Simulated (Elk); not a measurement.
# Pb: other settings in Elk

How much does the result for Pb hang on the settings? Changed: nrmtscf 3, lmaxapw 12, nxlo 1. The runs shown use Elk.

Program: Elk 11.2.3 with local patches. Level of theory: DFT, PBE, all-electron APW+lo, Dirac cores, scalar-relativistic bands. These are calculated values, not measurements.

## (1) Starting point

Symmetry: Fm-3m, No. 225, cubic system. The conventional cell has a = 5.035 Å, b = 5.035 Å, c = 5.035 Å, α = 90.00°, β = 90.00°, γ = 90.00°. Pb (site symmetry m-3m) has 12 Pb at 3.56 Å as nearest neighbours.

As a file:

```xyz
4
Lattice="5.0352 0.0000 0.0000 0.0000 5.0352 0.0000 0.0000 0.0000 5.0352" Properties=species:S:1:pos:R:3 pbc="T T T"
Pb    0.0000    0.0000    0.0000
Pb    2.5176    2.5176    0.0000
Pb    2.5176    0.0000    2.5176
Pb    0.0000    2.5176    2.5176
```

Elk's input and logs are in atomic units (hartree, bohr).

Atoms are numbered in the order of the input: Pb1, Pb2, Pb3, Pb4.

## (2) Reference

File elk.in:

```
tasks
  0

xctype
  20

rgkmax
  7.0

gmaxvr
  12.0

lmaxapw
  8

lmaxo
  6

lmaxi
  3

nrmtscf
  1.5

nempty
  5

epspot
  1e-06

epsengy
  1e-05

maxscl
  120

lradstp
  4

swidth
  0.003

sppath
  './'

avec
  9.51508365866 0.00000000000 0.00000000000
  0.00000000000 9.51508365866 0.00000000000
  0.00000000000 0.00000000000 9.51508365866

atoms
  1
  'Pb.in'
  4
  0.000000000000 0.000000000000 0.000000000000   0.000 0.000 0.000
  0.500000000000 0.500000000000 0.000000000000   0.000 0.000 0.000
  0.500000000000 0.000000000000 0.500000000000   0.000 0.000 0.000
  0.000000000000 0.500000000000 0.500000000000   0.000 0.000 0.000

ngridk
  5 5 5
```

File Pb.in:

```
 'Pb'                                       : spsymb
 'lead'                                     : spname
  -82.0000                                  : spzn
   377702.4943                              : spmass
  0.220863E-06    3.0800    53.2955    700    : rminsp, rmt, rmaxsp, nrmt
  24                                        : nstsp
   1   0   1   2.00000  T                   : nsp, lsp, ksp, occsp, spcore
   2   0   1   2.00000  T
   2   1   1   2.00000  T
   2   1   2   4.00000  T
   3   0   1   2.00000  T
   3   1   1   2.00000  T
   3   1   2   4.00000  T
   3   2   2   4.00000  T
   3   2   3   6.00000  T
   4   0   1   2.00000  T
   4   1   1   2.00000  T
   4   1   2   4.00000  T
   4   2   2   4.00000  T
   4   2   3   6.00000  T
   4   3   3   6.00000  T
   4   3   4   8.00000  T
   5   0   1   2.00000  T
   5   1   1   2.00000  T
   5   1   2   4.00000  T
   5   2   2   4.00000  F
   5   2   3   6.00000  F
   6   0   1   2.00000  F
   6   1   1   1.00000  F
   6   1   2   1.00000  F
   1                                        : apword
    0.1500   0  F                           : apwe0, apwdm, apwve
   0                                        : nlx
   5                                        : nlorb
   0   2                                    : lorbl, lorbord
    0.1500   0  F                           : lorbe0, lorbdm, lorbve
    0.1500   1  F
   1   2                                    : lorbl, lorbord
    0.1500   0  F                           : lorbe0, lorbdm, lorbve
    0.1500   1  F
   2   2                                    : lorbl, lorbord
    0.1500   0  F                           : lorbe0, lorbdm, lorbve
    0.1500   1  F
   2   2                                    : lorbl, lorbord
    0.1500   0  F                           : lorbe0, lorbdm, lorbve
   -0.7322   0  T
   0   2                                    : lorbl, lorbord
    0.1500   0  F                           : lorbe0, lorbdm, lorbve
   -0.4439   0  T
```

Started as:

```console
> OMP_NUM_THREADS=1 elk
```

The last loop of INFO.OUT:

```text
┌──────────────────┐
│ Loop number : 18 │
└──────────────────┘

Energies :
 Fermi                       :     0.19648622626899
 sum of occupied eigenvalues :     -51791.845913801
 electron kinetic            :      97480.776400816
 core electron kinetic       :      96961.938964259
 Coulomb                     :     -179634.08637691
 Coulomb potential           :     -147229.05146351
 nuclear-nuclear             :     -6479.9456720094
 electron-nuclear            :     -199194.14670468
 Hartree                     :      26040.005999782
 Madelung                    :     -106019.56064515
 xc potential                :     -2043.5708511061
 exchange                    :     -1541.1222173369
 correlation                 :     -20.203014036990
 electron entropic           :    -0.22799103090617E-02
 total energy                :     -83714.637487374

Density of states at Fermi energy :    72.00900172
 (states/Hartree/unit cell)

Estimated indirect band gap :   0.6172108078E-02
 from k-point 6 to k-point 8
Estimated direct band gap   :   0.1554736459E-01
 at k-point 6

Charges :
 core                        :    272.0000000
 valence                     :    56.00000000
 interstitial                :    4.635568786
 muffin-tins (core leakage)
  species : 1 (Pb)
   atom 1                    :    80.84110780     (  0.3141622465E-03)
   atom 2                    :    80.84110780     (  0.3141622465E-03)
   atom 3                    :    80.84110780     (  0.3141622465E-03)
   atom 4                    :    80.84110780     (  0.3141622465E-03)
 total in muffin-tins        :    323.3644312
 total calculated charge     :    327.9984228
 total charge                :    328.0000000
 error                       :   0.1577158526E-02

┌──────────────────────────────┐
│ Self-consistent loop stopped │
└──────────────────────────────┘

Warning : core states of species 1 leak from the muffin-tin :   0.3141622465E-03

Wrote STATE.OUT
```

Wall time 12 s (1 thread of Intel Xeon Platinum 8375C at 2.90GHz (Ice Lake), shared host); peak memory 0.09 GiB.

Read from it: no gap.

## (3) With nrmtscf 3, lmaxapw 12, nxlo 1

elk.in, as its differences from that of step 2:

```diff
@@ -13,3 +13,3 @@
 lmaxapw
-  8
+  12
 
@@ -22,3 +22,3 @@
 nrmtscf
-  1.5
+  3
 
@@ -41,2 +41,5 @@
   0.003
+
+nxlo
+  1
```

Pb.in is that of step 2.

Started as:

```console
> OMP_NUM_THREADS=1 elk
```

stdout:

```text
┌─────────────────────────────────┐
│ Elk code version 11.2.3 started │
└─────────────────────────────────┘

┌──────────────────┐
│ Current task : 0 │
└──────────────────┘

[...]

┌──────────────────┐
│ Elk code stopped │
└──────────────────┘
```

INFO.OUT:

```text
┌─────────────────────────┐
│ Elk code version 11.2.3 │
└─────────────────────────┘

All units are atomic (Hartree, Bohr, etc.)

┌─────────────────────────────────────────────────┐
│ Ground-state run starting from atomic densities │
└─────────────────────────────────────────────────┘

Lattice vectors :
   9.515083659       0.000000000       0.000000000
   0.000000000       9.515083659       0.000000000
   0.000000000       0.000000000       9.515083659

Reciprocal lattice vectors :
  0.6603394707       0.000000000       0.000000000
   0.000000000      0.6603394707       0.000000000
   0.000000000       0.000000000      0.6603394707

Unit cell volume      :    861.4653882
Brillouin zone volume :   0.2879398486

Muffin-tin inner radius fraction :   0.1000000000E-01

Nuclei treated as point charges

Species : 1 (Pb)
 parameters loaded from : Pb.in
 name : lead
 nuclear charge    :   -82.00000000
 electronic charge :    82.00000000
 atomic mass :    377702.4943
 muffin-tin radius :    3.080000000
 number of radial points in muffin-tin :   2097
 inner part over the whole radius :   0.9835538959E-02
 number on inner part of muffin-tin    :   1545
 approximate nuclear radius :   0.1047603524E-03
 number of mesh points to nuclear radius :    868
 atomic positions (lattice), magnetic fields (Cartesian) :
  1 :   0.00000000  0.00000000  0.00000000    0.00000000  0.00000000  0.00000000
  2 :   0.50000000  0.50000000  0.00000000    0.00000000  0.00000000  0.00000000
  3 :   0.50000000  0.00000000  0.50000000    0.00000000  0.00000000  0.00000000
  4 :   0.00000000  0.50000000  0.50000000    0.00000000  0.00000000  0.00000000

Total number of atoms per unit cell :    4
Total muffin-tin volume :    489.5541654
 ratio of muffin-tin to unit cell volume :   0.5682807134

Spin treatment :
 spin-unpolarised

Number of Bravais lattice symmetries :   48
Number of crystal symmetries         :  192
Crystal has inversion symmetry
Real symmetric eigensolver will be used

k-point grid :      5     5     5
k-point offset :    0.000000000       0.000000000       0.000000000
k-point set is reduced with full crystal symmetry group
Total number of k-points :       10

Muffin-tin radius times maximum |G+k| :    7.000000000
 using average radius
Maximum |G+k| for APW functions       :    2.272727273
Maximum (1/2)|G+k|²                   :    2.582644628
Maximum |G| for potential and density :    12.00000000
Constant for pseudocharge density :    9
 order of it for each species :   16
 order of it for pair densities of each species (exact exchange by exxq0 0: 16) :   10
Radial integration step length :    4

G-vector grid sizes :     40    40    40
Number of G-vectors :    25269

Maximum angular momentum used for
 APW functions            :   12
 outer part of muffin-tin :    6
 inner part of muffin-tin :    3

Total nuclear charge    :   -328.0000000
Total core charge       :    272.0000000
Total valence charge    :    56.00000000
Total excess charge     :    0.000000000
Total electronic charge :    328.0000000

Effective Wigner radius, rₛ :   0.8559041393

Number of empty states         :     20
Total number of valence states :     49
Total number of core states    :    272

Third-order local-orbitals added for an l without core states : T
Total number of local-orbitals :     88

Exchange-correlation functional :     20     0     0
 Perdew-Burke-Ernzerhof, Phys. Rev. Lett. 77, 3865 (1996)
 gradient requirement :    1
 generalised gradient approximation (GGA)

Smearing type :    3
 Fermi-Dirac
Smearing width :   0.3000000000E-02
Effective electronic temperature (K) :    947.3250744

Mixing type :    3
 Broyden mixing, J. Phys. A: Math. Gen. 17, L317 (1984)

Kohn-Sham potential initialised from atomic data

┌──────────────────────────────┐
│ Self-consistent loop started │
└──────────────────────────────┘

┌─────────────────┐
│ Loop number : 1 │
└─────────────────┘

Energies :
 Fermi                       :     0.67564379977772E-01
 sum of occupied eigenvalues :     -51829.605901867
 electron kinetic            :      97479.428305437
 core electron kinetic       :      96964.860294039
 Coulomb                     :     -179633.83780250
 Coulomb potential           :     -147237.85742468
 nuclear-nuclear             :     -6479.9456720094
 electron-nuclear            :     -199185.23314371
 Hartree                     :      26031.341013222
 Madelung                    :     -106014.90909016
 xc potential                :     -2071.1767826198
 exchange                    :     -1540.9351657004
 correlation                 :     -20.202797610976
 electron entropic           :    -0.27209745489217E-02
 total energy                :     -83715.550181347

Density of states at Fermi energy :    89.28222431
 (states/Hartree/unit cell)

Estimated indirect band gap :   0.5581160665E-02
 from k-point 6 to k-point 8
Estimated direct band gap   :   0.1310543215E-01
 at k-point 6

Charges :
 core                        :    272.0000000
 valence                     :    56.00000000
 interstitial                :    4.781909606
 muffin-tins (core leakage)
  species : 1 (Pb)
   atom 1                    :    80.80452260     (  0.3290791349E-03)
   atom 2                    :    80.80452260     (  0.3290791349E-03)
   atom 3                    :    80.80452260     (  0.3290791349E-03)
   atom 4                    :    80.80452260     (  0.3290791349E-03)
 total in muffin-tins        :    323.2180904
 total calculated charge     :    327.9983343
 total charge                :    328.0000000
 error                       :   0.1665665868E-02

┌─────────────────┐
│ Loop number : 2 │
└─────────────────┘

Energies :
 Fermi                       :     0.68665801282657E-01
 sum of occupied eigenvalues :     -51829.352700905
 electron kinetic            :      97474.426492134
 core electron kinetic       :      96960.564733394
 Coulomb                     :     -179633.89841185
 Coulomb potential           :     -147237.72672472
 nuclear-nuclear             :     -6479.9456720094
 electron-nuclear            :     -199185.47937816
 Hartree                     :      26031.526638314
 Madelung                    :     -106015.03504949
 xc potential                :     -2066.0524683184
 exchange                    :     -1540.9395253829
 correlation                 :     -20.202833121239
 electron entropic           :    -0.27155630283273E-02
 total energy                :     -83720.616993784

Density of states at Fermi energy :    89.05797056
 (states/Hartree/unit cell)

Estimated indirect band gap :   0.5588001987E-02
 from k-point 6 to k-point 8
Estimated direct band gap   :   0.1313324274E-01
 at k-point 6

Charges :
 core                        :    272.0000000
 valence                     :    56.00000000
 interstitial                :    4.780147399
 muffin-tins (core leakage)
  species : 1 (Pb)
   atom 1                    :    80.80496315     (  0.3288625049E-03)
   atom 2                    :    80.80496315     (  0.3288625049E-03)
   atom 3                    :    80.80496315     (  0.3288625049E-03)
   atom 4                    :    80.80496315     (  0.3288625049E-03)
 total in muffin-tins        :    323.2198526
 total calculated charge     :    327.9983352
 total charge                :    328.0000000
 error                       :   0.1664771673E-02

RMS change in Kohn-Sham potential (target) :   0.1699727134     (  0.1000000000E-05)
Absolute change in total energy (target)   :    5.066812437     (  0.1000000000E-04)

[... loops left out ...]

┌──────────────────┐
│ Loop number : 17 │
└──────────────────┘

Energies :
 Fermi                       :     0.19643460279255
 sum of occupied eigenvalues :     -51791.871715386
 electron kinetic            :      97480.777859444
 core electron kinetic       :      96961.936033520
 Coulomb                     :     -179634.08849372
 Coulomb potential           :     -147229.07919462
 nuclear-nuclear             :     -6479.9456720094
 electron-nuclear            :     -199194.14165706
 Hartree                     :      26039.998835343
 Madelung                    :     -106019.54889641
 xc potential                :     -2043.5703802089
 exchange                    :     -1541.1220208146
 correlation                 :     -20.203089478140
 electron entropic           :    -0.22799393555871E-02
 total energy                :     -83714.638024511

Density of states at Fermi energy :    72.00959952
 (states/Hartree/unit cell)

Estimated indirect band gap :   0.6172592077E-02
 from k-point 6 to k-point 8
Estimated direct band gap   :   0.1554862869E-01
 at k-point 6

Charges :
 core                        :    272.0000000
 valence                     :    56.00000000
 interstitial                :    4.637721451
 muffin-tins (core leakage)
  species : 1 (Pb)
   atom 1                    :    80.84056964     (  0.3156692168E-03)
   atom 2                    :    80.84056964     (  0.3156692168E-03)
   atom 3                    :    80.84056964     (  0.3156692168E-03)
   atom 4                    :    80.84056964     (  0.3156692168E-03)
 total in muffin-tins        :    323.3622785
 total calculated charge     :    327.9983869
 total charge                :    328.0000000
 error                       :   0.1613115844E-02

RMS change in Kohn-Sham potential (target) :   0.1825426830E-07 (  0.1000000000E-05)
Absolute change in total energy (target)   :   0.2211527317E-05 (  0.1000000000E-04)

Convergence targets achieved

┌──────────────────┐
│ Loop number : 18 │
└──────────────────┘

Energies :
 Fermi                       :     0.19643460212419
 sum of occupied eigenvalues :     -51791.871715578
 electron kinetic            :      97480.777859627
 core electron kinetic       :      96961.936033725
 Coulomb                     :     -179634.08849371
 Coulomb potential           :     -147229.07919460
 nuclear-nuclear             :     -6479.9456720094
 electron-nuclear            :     -199194.14165703
 Hartree                     :      26039.998835337
 Madelung                    :     -106019.54889641
 xc potential                :     -2043.5703806070
 exchange                    :     -1541.1220208144
 correlation                 :     -20.203089478018
 electron entropic           :    -0.22799393543543E-02
 total energy                :     -83714.638024310

Density of states at Fermi energy :    72.00959948
 (states/Hartree/unit cell)

Estimated indirect band gap :   0.6172592083E-02
 from k-point 6 to k-point 8
Estimated direct band gap   :   0.1554862871E-01
 at k-point 6

Charges :
 core                        :    272.0000000
 valence                     :    56.00000000
 interstitial                :    4.637721448
 muffin-tins (core leakage)
  species : 1 (Pb)
   atom 1                    :    80.84056964     (  0.3156692132E-03)
   atom 2                    :    80.84056964     (  0.3156692132E-03)
   atom 3                    :    80.84056964     (  0.3156692132E-03)
   atom 4                    :    80.84056964     (  0.3156692132E-03)
 total in muffin-tins        :    323.3622786
 total calculated charge     :    327.9983869
 total charge                :    328.0000000
 error                       :   0.1613115830E-02

┌──────────────────────────────┐
│ Self-consistent loop stopped │
└──────────────────────────────┘

Warning : core states of species 1 leak from the muffin-tin :   0.3156692132E-03

Wrote STATE.OUT
```

Run time: 22 s. Hardware: 1 thread of Intel Xeon Platinum 8375C at 2.90GHz (Ice Lake), shared host; peak memory 0.13 GiB.

Read from it: no gap.

## (4) Side by side

| run | total energy (Ha) | sphere charge Pb1 (e) |
| --- | --- | --- |
| reference (PBE) | -83714.6375 | 80.841 |
| changed (PBE) | -83714.6380 | 80.841 |

## (5) Summary of results

| quantity | value |
| --- | --- |
| change of total energy | -3.7 meV/atom |
| largest change of a sphere charge | 0.001 e |
| gap | none → none |

**Reading.** The total energy moves by -3.7 meV/atom. Sphere charges move by at most 0.001 e. More than one setting changed, so the shift can have more than one cause.
